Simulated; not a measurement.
Trial structure of CaScC6N6, not yet relaxed:

```yaml
crystal:
  lattice:
    - [0.00000, 5.40200, 5.40200]
    - [5.40200, 0.00000, 5.40200]
    - [5.40200, 5.40200, 0.00000]
  atoms:
    - { symbol: Ca, position: [0.50000, 0.50000, 0.50000] }
    - { symbol: Sc, position: [0.00000, 0.00000, 0.00000] }
    - { symbol: C, position: [0.81285, 0.18715, 0.18715] }
    - { symbol: C, position: [0.18715, 0.81285, 0.18715] }
    - { symbol: C, position: [0.18715, 0.18715, 0.81285] }
    - { symbol: C, position: [0.18715, 0.81285, 0.81285] }
    - { symbol: C, position: [0.81285, 0.18715, 0.81285] }
    - { symbol: C, position: [0.81285, 0.81285, 0.18715] }
    - { symbol: N, position: [0.70455, 0.29545, 0.29545] }
    - { symbol: N, position: [0.29545, 0.70455, 0.29545] }
    - { symbol: N, position: [0.29545, 0.29545, 0.70455] }
    - { symbol: N, position: [0.29545, 0.70455, 0.70455] }
    - { symbol: N, position: [0.70455, 0.29545, 0.70455] }
    - { symbol: N, position: [0.70455, 0.70455, 0.29545] }
```

These are results of DFT PBE, scalar-relativistic, plane waves, PAW, not measurements. Plane waves to 420 eV, a k mesh through Γ of 4×4×4 on the computed 14-atom cell and Gaussian smearing (0.10 eV); no spin polarisation.

The zero of energy is the elements' standard structures at the same level (N₂ as a molecule); no fitted shifts are applied.

Task: How far from equilibrium is it?

Result: The pressure is 12.8 GPa (it wants to expand), the largest force is 3.72 eV/Å, and the energy is +0.47 eV/atom against the elements. The shortest distance is 1.17 Å.

Task: Is it a good guess?

Result: A rough one: relaxing gains about 0.29 eV/atom (the start's value is from the coarse mesh, so the gain is rough) in 12 ionic steps and ends at +0.18 eV/atom on the finer mesh. The symmetry stays Fm-3m (No. 225). The volume per atom grows by 32.8 %, from 22.5 to 29.9 Å³. The shortest distance stays 1.17 Å (C–N). Conventional cell: a = 11.874 Å. Ca has 6 N at 2.45 Å; around Sc lie 6 C at 2.31 Å; around C lie 1 N at 1.17 Å and 1 Sc at 2.31 Å; around N lie 1 C at 1.17 Å and 1 Ca at 2.45 Å.

The last run used a 6×6×6 mesh for its 14-atom cell and Gaussian smearing of 0.10 eV. The cell is a metal run without spin, though a test with spin on the coarse mesh kept 0.9 μB a cell, so a magnetic state probably lies lower. The reference form of C is held partly by dispersion forces, which this level lacks. The relaxation can't lower the symmetry of the start, and the grade says only how near the guess is to its own end. A structure relaxed within its symmetry needn't be a true minimum.

Wall time of the runs with 14 atoms in the input, where recorded: PBE single point (3 runs), 6.4 to 33 s each; PBE cell relaxation (2 runs), 45 to 67 s each. They ran on one thread of Intel Xeon Platinum 8488C (Sapphire Rapids). Launch command: `dft run input.yaml --threads 1 --pin off --max-ram 2560MiB --backend cpu --events-out ev --progress --plain --runs-dir out`. The times give a sense of scale, and aren't a controlled comparison. The hosts were shared, so the times are rough. The program was a development build.
